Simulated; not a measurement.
Ribbons are cut from the relaxed GaN monolayer (P-6m2, bond 1.84 Å, gap on the mesh 2.33 eV); N counts dimer lines (armchair) or zigzag chains, and the edge energy is per length, the mean of both edges over the sheet.

All numbers below come from DFT PBEsol, scalar-relativistic, plane waves, PAW.

Cutoff 420 eV, Gaussian smearing of 0.05 eV, energies at zero smearing, symmetry of each start kept, collinear spin where a moment is listed.

```csv
start,atoms,k mesh,edge energy (eV/Å),period (Å),gap on the mesh (eV),size of the moment (μB per cell)
"zigzag, N = 4, edge spins started parallel",8,1×1×17,0.664,3.224,0,1.58
"zigzag, N = 4, edge spins started opposed",8,1×1×17,0.664,3.224,0,1.58
"armchair, N = 5",10,1×1×6,0.505,5.542,1.66,-
```

A dash: not computed, or not clear enough to read.

Edges run without spin may have a lower magnetic state.

Timing: 4 timed runs behind this (PBEsol cell relaxation; inputs of 2 to 10 atoms) needed 4.4 s to 3.1 min of wall time each, on 4 threads of Arm Neoverse V1 or Intel Xeon Platinum 8259CL (Skylake/Cascade Lake). The hosts were shared with other jobs. The program was a development build.
